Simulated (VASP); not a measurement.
A run of VASP 6.6.1 is set up as follows.

The input INCAR:

```
SYSTEM = HRh
  PREC = Accurate
  ENCUT = 600
  EDIFF = 1E-7
  ISMEAR = 0
  SIGMA = 0.1
  LREAL = .FALSE.
  LASPH = .TRUE.
  NELM = 80
  ALGO = Fast
  ISIF = 3
  LWAVE = .FALSE.
  LCHARG = .FALSE.
  GGA = PE
  IBRION = 2
  NSW = 100
  EDIFFG = -0.01
```

Contents of KPOINTS:

```
Automatic mesh
0
G
  20 20 20
  0 0 0
```

Contents of POSCAR:

```
HRh
1.0
    2.6359676000      0.0000000000      0.0000000000
    0.0000000000      2.6359676000      0.0000000000
    0.0000000000      0.0000000000      2.6359676000
H Rh
1 1
Direct
    0.5000000000      0.5000000000      0.5000000000
    0.0000000000      0.0000000000      0.0000000000
```

Potentials or basis: VASP PAW PBE potentials, release 64 (H, Rh_pv).

Launch:

```sh
$ cat potpaw_PBE.64/H/POTCAR potpaw_PBE.64/Rh_pv/POTCAR > POTCAR
$ mpirun -np 1 vasp_std > vasp.out
```

(1) Estimate the relaxed cell.

(2) Predict the relaxed volume.

(3) Estimate the space group after relaxing (to 0.05 Å).

(4) Predict the band gap on the k mesh.

Answers

(1) a = 2.614 Å, b = 2.614 Å, c = 2.614 Å, α = 90.00°, β = 90.00°, γ = 90.00°.

(2) 8.93 Å³/atom.

(3) Pm-3m (No. 221).

(4) none (metal or under the smearing width).

Cost: the PBE cell relaxation behind this (2 atoms in its input) took 61 s (wall time) on one MPI rank of Intel Xeon 6975P-C (Granite Rapids). The host was shared with other jobs, which can slow a run.
